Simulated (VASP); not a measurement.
Input of a VASP 6.6.1 run:

The input INCAR:

```
SYSTEM = CuCl
  PREC = Accurate
  ENCUT = 600
  EDIFF = 1E-6
  ISMEAR = 0
  SIGMA = 0.02
  LREAL = .False.
  LASPH = .True.
  NELM = 120
  ALGO = Normal
  ISIF = 2
  LWAVE = .False.
  LCHARG = .False.
  GGA = PE
  NBANDS = 16
  GGA_COMPAT = .False.
```

The input KPOINTS:

```
regular mesh
0
Gamma
  12 12 12
  0 0 0
```

File POSCAR:

```
CuCl
1.0
    0.0000000000      2.7119517951      2.7119517951
    2.7119517951      0.0000000000      2.7119517951
    2.7119517951      2.7119517951      0.0000000000
Cu Cl
1 1
Direct
    0.0000000000      0.0000000000      0.0000000000
    0.2500000000      0.2500000000      0.2500000000
```

Potentials or basis: VASP PAW PBE potentials, release 64 (Cu, Cl).

Command:

```bash
$ cat potpaw_PBE.64/Cu/POTCAR potpaw_PBE.64/Cl/POTCAR > POTCAR
$ mpirun -np 1 vasp_std > vasp.out
```

(1) Predict the band gap on the k mesh.

(2) What does it give for the pressure?

Results:

(1) 0.53 eV.

(2) 0.1 GPa.

Caveat: semilocal functionals underestimate gaps, and a narrow one can read as zero.

**Measured values to compare with.**

From a printed reference work, data compilation, for a bulk crystal of CuCl at 4.2 K: band gap 3.399 eV (direct).

Against the measured gap of CuCl, 3.399 eV (direct; 4.2 K; a printed reference work, data compilation), the calculated 0.53 eV is off by -2.87 eV. So large a miss can be the level of theory's own, or it may mean another phase, state or a wrong row. The value is that of PBE on a finite k mesh, which can miss the band edges, without temperature or zero-point motion. Semilocal functionals fall short of measured gaps as a rule.

The PBE single point behind this (2 atoms in its input) took 35 s (wall time) on one MPI rank of Intel Xeon Platinum 8259CL (Skylake/Cascade Lake). The host was shared, so the time is rough.
